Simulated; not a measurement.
All numbers below come from DFT PBE, scalar-relativistic, plane waves, PAW. Cutoff 420 eV, Γ-centred meshes of about 0.25 Å⁻¹ or finer for metals and 0.3 Å⁻¹ for insulators (2π included), Gaussian smearing. No spin polarisation.

Temperature and zero-point effects are left out.

Compare these two cells of Mg₅SnN₂, each relaxed at this level.

A.

```yaml
crystal:
  lattice:
    - [3.43478, 0.00000, 0.00000]
    - [-1.71739, 2.97461, 0.00000]
    - [0.00000, 0.00000, 13.84584]
  atoms:
    - { symbol: Mg, position: [0.33333, 0.66667, 0.20647] }
    - { symbol: Mg, position: [0.66667, 0.33333, 0.85250] }
    - { symbol: Mg, position: [0.00000, 0.00000, 0.35920] }
    - { symbol: Mg, position: [0.00000, 0.00000, 0.66239] }
    - { symbol: Mg, position: [0.33333, 0.66667, 0.51718] }
    - { symbol: Sn, position: [0.00000, 0.00000, 0.03764] }
    - { symbol: N, position: [0.33333, 0.66667, 0.36023] }
    - { symbol: N, position: [0.66667, 0.33333, 0.58771] }
```

B.

```yaml
crystal:
  lattice:
    - [1.78436, -5.68361, 0.00000]
    - [1.78436, 5.68361, 0.00000]
    - [0.00000, 0.00000, 15.36899]
  atoms:
    - { symbol: Mg, position: [0.97536, 0.02464, 0.91675] }
    - { symbol: Mg, position: [0.97536, 0.02464, 0.58325] }
    - { symbol: Mg, position: [0.70872, 0.29128, 0.93921] }
    - { symbol: Mg, position: [0.70872, 0.29128, 0.56079] }
    - { symbol: Mg, position: [0.02464, 0.97536, 0.41675] }
    - { symbol: Mg, position: [0.02464, 0.97536, 0.08324] }
    - { symbol: Mg, position: [0.29128, 0.70872, 0.43921] }
    - { symbol: Mg, position: [0.29128, 0.70872, 0.06079] }
    - { symbol: Mg, position: [0.86515, 0.13485, 0.25000] }
    - { symbol: Mg, position: [0.13485, 0.86515, 0.75000] }
    - { symbol: Sn, position: [0.85382, 0.14618, 0.75000] }
    - { symbol: Sn, position: [0.14618, 0.85382, 0.25000] }
    - { symbol: N, position: [0.13586, 0.86414, 0.97748] }
    - { symbol: N, position: [0.13586, 0.86414, 0.52252] }
    - { symbol: N, position: [0.86414, 0.13586, 0.47748] }
    - { symbol: N, position: [0.86414, 0.13586, 0.02252] }
```

Question: Which is lower in energy, and by how much?

Answer: A is lower, by 16 meV/atom. A has space group P3m1 (No. 156), 17.7 Å³/atom and no gap on its mesh; B has space group Cmcm (No. 63), 19.5 Å³/atom and no gap. Counting Mg or Sn atoms around N (for each partner element, those within 1.25 times its shortest distance or 1.15 times the sum of covalent radii, where it is the nearest in units of that sum or under 1.3; a slash parts the counts of unlike sites), A has N 5/6 and B has N 5. The denser one is the lower, and pressure would at first widen the difference. In A, Mg on its first site has 1 N at 2.13 Å, 3 Mg at 2.90 Å and 3 Sn at 3.07 Å; around Sn lie 6 Mg at 3.07–3.24 Å and 6 Sn at 3.43 Å; N on its first site is surrounded by 3 Mg at 1.98 Å and 2 Mg at 2.13–2.17 Å; 5 more sites not described. In B, Mg on a site of symmetry m is surrounded by 2 N at 2.05–2.06 Å, 1 Mg at 2.62 Å, 1 Sn at 2.91 Å and 4 Mg at 3.05–3.22 Å; Sn has 7 Mg at 2.91–3.34 Å and 2 Sn at 3.57 Å; around N lie 5 Mg at 2.05–2.18 Å, 3 N at 3.17–3.22 Å and 1 Mg at 3.50 Å; 2 more sites not described. Both come from trial cells of a structure search.

For metals, differences of a few meV/atom aren't resolved. With atoms moved at random, A (by 5 meV/atom) fell into a lower structure. B had no clear such test and can be a saddle point.

Wall-clock times, where recorded: PBE cell relaxation (2 runs, 8 to 16 atoms), 63 s to 4.5 min each on 1 to 4 threads; PBE phonon run, 8.6 min on 3 threads. They ran on Arm Neoverse V2. Launch command of the longest: `dft run input.yaml --threads 3 --pin off --max-ram 7680MiB --backend cpu --events-out ev --progress --plain --runs-dir out`. The times give a sense of scale, and aren't a controlled comparison. The hosts were shared with other jobs. The program was a development build.
